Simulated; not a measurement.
# YbN (rocksalt): one cell, many starting occupations (series 2)

Aim: start the open shells of YbN (rocksalt) from different occupation matrices at one fixed cell, and see in which states the SCF ends. Cell and atoms stay fixed. The start comes from a prototype table, not from a measured structure.

Method: DFT PBE+U (U_eff = 4 eV on Yb f), plane waves, PAW, no spin–orbit coupling unless a run says so.

**1. The starting structure**

It takes space group Fm-3m (No. 225, cubic). The conventional cell has a = 4.785 Å, b = 4.785 Å, c = 4.785 Å, α = 90.00°, β = 90.00°, γ = 90.00°. Yb (site symmetry m-3m) is surrounded by 6 N at 2.39 Å. Around N (site symmetry m-3m) lie 6 Yb at 2.39 Å.

As a file:

```cif
data_structure
_symmetry_space_group_name_H-M 'Fm-3m'
_symmetry_Int_Tables_number 225
_cell_length_a 4.7852
_cell_length_b 4.7852
_cell_length_c 4.7852
_cell_angle_alpha 90.000
_cell_angle_beta 90.000
_cell_angle_gamma 90.000
_cell_volume 109.57
loop_
_atom_site_label
_atom_site_type_symbol
_atom_site_symmetry_multiplicity
_atom_site_Wyckoff_symbol
_atom_site_fract_x
_atom_site_fract_y
_atom_site_fract_z
_atom_site_occupancy
Yb1 Yb 4 b 0.50000 0.00000 0.00000 1
N1 N 4 a 0.00000 0.00000 0.00000 1
```

Magnetic order typed: ferromagnetic.

The runs: random orbitals: single harmonics, second filling; random orbitals: fully mixed, first filling; random orbitals: single harmonics, first filling; random orbitals: fully mixed, one electron more; random orbitals: drawn by pairs, first filling.

An earlier series on this cell reached its lowest free state from «from atoms, default search», perhaps among other starts.

**2. Random orbitals: single harmonics, second filling**

Input file input.yaml:

```yaml
crystal:
  lattice:
    - [0.0, 2.39259873, 2.39259873]
    - [2.39259873, 0.0, 2.39259873]
    - [2.39259873, 2.39259873, 0.0]
  atoms:
    - { symbol: Yb, position: [0.5, 0.5, 0.5], spin: 1.0 }
    - { symbol: "N", position: [0.0, 0.0, 0.0] }
basis:
  ecutwfc: 420
  ecutrho_ratio: 4
kpoints:
  mp_grid: { grid: [7, 7, 7] }
hamiltonian:
  xc: pbe
  hubbard:
    sites:
      - { site: 0, l: f, u_eff: 4.0, starting_ns: [{ spin: up, occupation_matrix: s0up }, { spin: down, occupation_matrix: s0down }] }
    occupation_matrices:
      s0up:
        matrix:
          - [0.97, 0.0, 0.0, 0.0, 0.0, 0.0, 0.0]
          - [0.0, 0.97, 0.0, 0.0, 0.0, 0.0, 0.0]
          - [0.0, 0.0, 0.97, 0.0, 0.0, 0.0, 0.0]
          - [0.0, 0.0, 0.0, 0.97, 0.0, 0.0, 0.0]
          - [0.0, 0.0, 0.0, 0.0, 0.97, 0.0, 0.0]
          - [0.0, 0.0, 0.0, 0.0, 0.0, 0.97, 0.0]
          - [0.0, 0.0, 0.0, 0.0, 0.0, 0.0, 0.97]
      s0down:
        matrix:
          - [0.97, 0.0, 0.0, 0.0, 0.0, 0.0, 0.0]
          - [0.0, 0.97, 0.0, 0.0, 0.0, 0.0, 0.0]
          - [0.0, 0.0, 0.02, 0.0, 0.0, 0.0, 0.0]
          - [0.0, 0.0, 0.0, 0.97, 0.0, 0.0, 0.0]
          - [0.0, 0.0, 0.0, 0.0, 0.97, 0.0, 0.0]
          - [0.0, 0.0, 0.0, 0.0, 0.0, 0.97, 0.0]
          - [0.0, 0.0, 0.0, 0.0, 0.0, 0.0, 0.97]
    ns_hold: { iters: 12 }
scf:
  occupations: { method: gaussian, width: 0.05 }
  lower_state_search: "off"
  max_iter: 150
output:
  forces: true
  stress: true
  eigenvalues: true
  populations: true
  hubbard: { sites: [{ site: 0, l: f }] }
magnetization:
  spin_polarized: true
```

The typed matrices put 0.97 on the chosen orbitals and 0.02 on the others, and are held for 12 cycles.

Command:

```console
dft run input.yaml --threads 2 --pin off --max-ram 3072MiB --backend cpu --events-out ev --progress --plain --runs-dir out
```

Output, shortened:

```text
Warning: crystal.symmetry: narrowed to the stabiliser of the occupation matrices — unitary ops 48 → 8; lowered by the specified shell (site 0, l: f); largest admitted image defect 4.4e-16, smallest excluded 8.9e-1 — at a splitting's scale: the group the occupation matrices' own texture admits
Warning: RAYON_NUM_THREADS=2 ignored (pool sized by the plan → 2); use --threads N
Yb: projections on atomic orbitals take those of the free atom [Kr 4d10] 4f14 5s2 5p6 5d0 6s2, of charge +0.00 (hamiltonian.pseudopotentials.projection_atoms); the dataset's partial waves leave at most 1.5e-4 of an orbital's norm unspanned inside its sphere
N: projections on atomic orbitals take those of the free atom [He] 2s2 2p3, of charge +0.00 (hamiltonian.pseudopotentials.projection_atoms); the dataset's partial waves leave at most 9.3e-9 of an orbital's norm unspanned inside its sphere
[...]
Pseudopotentials: kind: paw
Pseudopotential: Yb, paw, valence charge 24, recommended cutoff 420 eV (normal), Yb.paw
Pseudopotential: N, paw, valence charge 5, recommended cutoff 420 eV (normal), N.paw
Functional definition: PBE
[...]
Crystal: 2 atoms, lattice volume = 27.393 Å³
Basis set: ecut = 420 eV, 531 PW (Γ), exchange–correlation on 48×48×48 points (8 copies of the dense FFT grid, shifted against one another)
Bands: 19, of which v1, the nominal top of the filled ones, is band 15 counted from 1 (14 counted from 0)
Symmetry: 8 space group operations
k-points: 64 of 343
[...]
Starting moments: Σ|m| = 1 μB on 1 of 2 sites
[...]
WARN: hamiltonian.hubbard: on 1 of 2 specified blocks the occupation matrix of this SCF's result fails the test of the specified filling. At site 0 ↓ (sites count from 0 in the list of atoms of the cell that this SCF solves) the least filled combination of the orbitals specified full has [...]
  electrons in the specified blocks: 12.6300 specified, 13.0386 found
  site 0 (l=f) ↓: largest change of an orbital's occupation 0.6135; electrons 5.8400 specified, 6.0574 found; spectral distance 0.0859
  site 0 (l=f) ↑: largest change of an orbital's occupation 0.0278; electrons 6.7900 specified, 6.9812 found; spectral distance 0.0723
--- Forces (eV/Å), atoms counted from 1 ---
  atom   1  Yb     0.00000000     0.00000000    -0.00000000
  atom   2  N      0.00000000     0.00000000     0.00000000
[...]
--- Stress (GPa, compression-positive) ---
        1.787005       0.000000       0.000000
        0.000000       2.568356       0.000000
        0.000000       0.000000       1.787242
  P = ⅓ Tr σ = 2.0475 GPa (20.475 kbar)
--- Band table (eV; the first three rows and the last of 128) ---
  k-point 0 ↑: bands = ["-36.2903", "-7.8170", "-7.8066", "-7.8066", "2.4670", "10.2418", "11.1114", "11.1114", "11.1973", "11.2221", "11.5144", "11.5144", "16.3061", "16.3274", "16.3274", "19.5320", "19.5320", "19.6790", "19.7993"]
[...]
Occupation matrices written to <dir>
--- Löwdin populations: 2 sites ---
  site symbol       q [e]    m [muB]
     0     Yb     23.4107     0.9302
     1      N      5.5358     0.0438
  spilling = 0.001846 (of n_electrons = 29.000000)
--- Occupation matrices: 1 shell (run DFT+U table (all-electron-ortho-atomic); ε = 2.61e-3) ---
  Yb0 f_4F: site group Oh (m-3m)
  Yb0 f_4F up     Tr n = 6.9812  λ = 0.997 0.997 0.997 0.997 0.998 0.998 0.998  [7× z3 0.14 (T1u 0.43) T1u(0.43)]
  Yb0 f_4F dn     Tr n = 6.0574  λ = 0.074 0.996 0.997 0.997 0.998 0.998 0.998  [yz2 0.62 (T2u 1.00) T2u(1.00) | 6× z3 0.17 (T1u 0.50) T1u(0.50)]
  specified occupation → Yb0 f_4F up: matrix, ‖Δ‖_F = 0.0723, Tr Δ = -0.1912, displaced = 0.0956, d_λ = 0.0723; orbital distance = 0.0000
  specified occupation → Yb0 f_4F dn: matrix, ‖Δ‖_F = 0.8151, Tr Δ = -0.2174, displaced = 0.6418, d_λ = 0.0859; orbital distance = 0.8660
  Tr n, λ and their labels are of the run-group-symmetrised matrices; stabiliser: 16 of 96 elements of G0×{1,Θ} (closed), max defect 1.8e-5 at τ = 5.5e-4
```

Wall time 10 s (2 threads of AMD EPYC 7R43 (Zen 3), shared host); peak memory 0.42 GiB.

Result: no gap, pressure 2.0 GPa, moments in spheres Yb 0.94 μB, largest force component 0.00 eV/Å, 8 symmetry operations imposed. The program reports that the typed filling wasn't kept.

How the shells are filled (orbitals counted by the eigenvalues of the occupation matrices):

```csv
shell,channel,electrons,over 0.8,0.2 to 0.8,under 0.2
Yb 4f (atom 1),up,6.98,7,0,0
Yb 4f (atom 1),down,6.06,6,0,1
```

**3. Random orbitals: fully mixed, first filling**

Edit input.yaml of step 2 so:

```diff
@@ -30,9 +30,9 @@
         matrix:
-          - [0.97, 0.0, 0.0, 0.0, 0.0, 0.0, 0.0]
-          - [0.0, 0.97, 0.0, 0.0, 0.0, 0.0, 0.0]
-          - [0.0, 0.0, 0.02, 0.0, 0.0, 0.0, 0.0]
-          - [0.0, 0.0, 0.0, 0.97, 0.0, 0.0, 0.0]
-          - [0.0, 0.0, 0.0, 0.0, 0.97, 0.0, 0.0]
-          - [0.0, 0.0, 0.0, 0.0, 0.0, 0.97, 0.0]
-          - [0.0, 0.0, 0.0, 0.0, 0.0, 0.0, 0.97]
+          - [0.75086, 0.01826, 0.0137, 0.22371, -0.2374, -0.20545, -0.10501]
+          - [0.01826, 0.96848, -0.00114, -0.01864, 0.01978, 0.01712, 0.00875]
+          - [0.0137, -0.00114, 0.96914, -0.01398, 0.01484, 0.01284, 0.00656]
+          - [0.22371, -0.01864, -0.01398, 0.74163, 0.24235, 0.20973, 0.10719]
+          - [-0.2374, 0.01978, 0.01484, 0.24235, 0.71281, -0.22257, -0.11376]
+          - [-0.20545, 0.01712, 0.01284, 0.20973, -0.22257, 0.77739, -0.09844]
+          - [-0.10501, 0.00875, 0.00656, 0.10719, -0.11376, -0.09844, 0.91968]
     ns_hold: { iters: 12 }
```

The typed matrices put 0.97 on the chosen orbitals and 0.02 on the others, and are held for 12 cycles.

Command:

```console
dft run input.yaml --threads 2 --pin off --max-ram 3072MiB --backend cpu --events-out ev --progress --plain --runs-dir out
```

Output, shortened:

```text
Warning: crystal.symmetry: narrowed to the stabiliser of the occupation matrices — unitary ops 48 → 2; lowered by the specified shell (site 0, l: f); largest admitted image defect 4.4e-16, smallest excluded 3.2e-1 — at a splitting's scale: the group the occupation matrices' own texture admits
Warning: RAYON_NUM_THREADS=2 ignored (pool sized by the plan → 2); use --threads N
Yb: projections on atomic orbitals take those of the free atom [Kr 4d10] 4f14 5s2 5p6 5d0 6s2, of charge +0.00 (hamiltonian.pseudopotentials.projection_atoms); the dataset's partial waves leave at most 1.5e-4 of an orbital's norm unspanned inside its sphere
N: projections on atomic orbitals take those of the free atom [He] 2s2 2p3, of charge +0.00 (hamiltonian.pseudopotentials.projection_atoms); the dataset's partial waves leave at most 9.3e-9 of an orbital's norm unspanned inside its sphere
[...]
[... 4 set-up lines as earlier in the session ...]
[...]
Crystal: 2 atoms, lattice volume = 27.393 Å³
[...]
WARN: hamiltonian.hubbard: on 1 of 2 specified blocks the occupation matrix of this SCF's result fails the test of the specified filling. At site 0 ↓ (sites count from 0 in the list of atoms of the cell that this SCF solves) the least filled combination of the orbitals specified full has [...]
        0.909606      -0.909794       1.724538
  P = ⅓ Tr σ = 1.7248 GPa (17.248 kbar)
--- Band table (eV; the first three rows and the last of 344) ---
  k-point 0 ↑: bands = ["-36.1996", "-7.7599", "-7.7599", "-7.6980", "2.4440", "10.1905", "11.2840", "11.2840", "11.4632", "11.5031", "11.6258", "11.6258", "16.1817", "16.3270", "16.3270", "19.5718", "19.6575", "19.6575", "19.7948"]
[...]
Occupation matrices written to <dir>
--- Löwdin populations: 2 sites ---
  site symbol       q [e]    m [muB]
     0     Yb     23.4225     0.9089
     1      N      5.5257     0.0677
  spilling = 0.001789 (of n_electrons = 29.000000)
--- Occupation matrices: 1 shell (run DFT+U table (all-electron-ortho-atomic); ε = 6.72e-3) ---
  Yb0 f_4F: site group Oh (m-3m)
  Yb0 f_4F up     Tr n = 6.9819  λ = 0.997 0.997 0.997 0.998 0.998 0.998 0.998  [7× z3 0.14 (T1u 0.43) T1u(0.43)]
  Yb0 f_4F dn     Tr n = 6.0859  λ = 0.101 0.997 0.997 0.998 0.998 0.998 0.998  [z3 0.33 (T1u 0.99) T1u(0.99) | 6× z(x2-y2) 0.17 (T2u 0.50) T2u(0.50)]
  specified occupation → Yb0 f_4F up: matrix, ‖Δ‖_F = 0.0725, Tr Δ = -0.1919, displaced = 0.0959, d_λ = 0.0725; orbital distance = 0.0000
  specified occupation → Yb0 f_4F dn: matrix, ‖Δ‖_F = 1.0063, Tr Δ = -0.2460, displaced = 0.7767, d_λ = 0.1055; orbital distance = 1.0844
  Tr n, λ and their labels are of the run-group-symmetrised matrices; stabiliser: 12 of 96 elements of G0×{1,Θ} (closed), max defect 3.9e-4 at τ = 1.4e-3
```

Run time: 2.6 min. Hardware: 2 threads of AMD EPYC 7R43 (Zen 3), shared host; peak memory 0.83 GiB.

Result: no gap, pressure 1.7 GPa, moments in spheres Yb 0.92 μB, largest force component 0.00 eV/Å, 2 symmetry operations imposed. The program reports that the typed filling wasn't kept.

The shells' filling, with natural orbitals sorted by occupation:

```csv
shell,channel,electrons,over 0.8,0.2 to 0.8,under 0.2
Yb 4f (atom 1),up,6.98,7,0,0
Yb 4f (atom 1),down,6.09,6,0,1
```

[end of part 1 of 2]
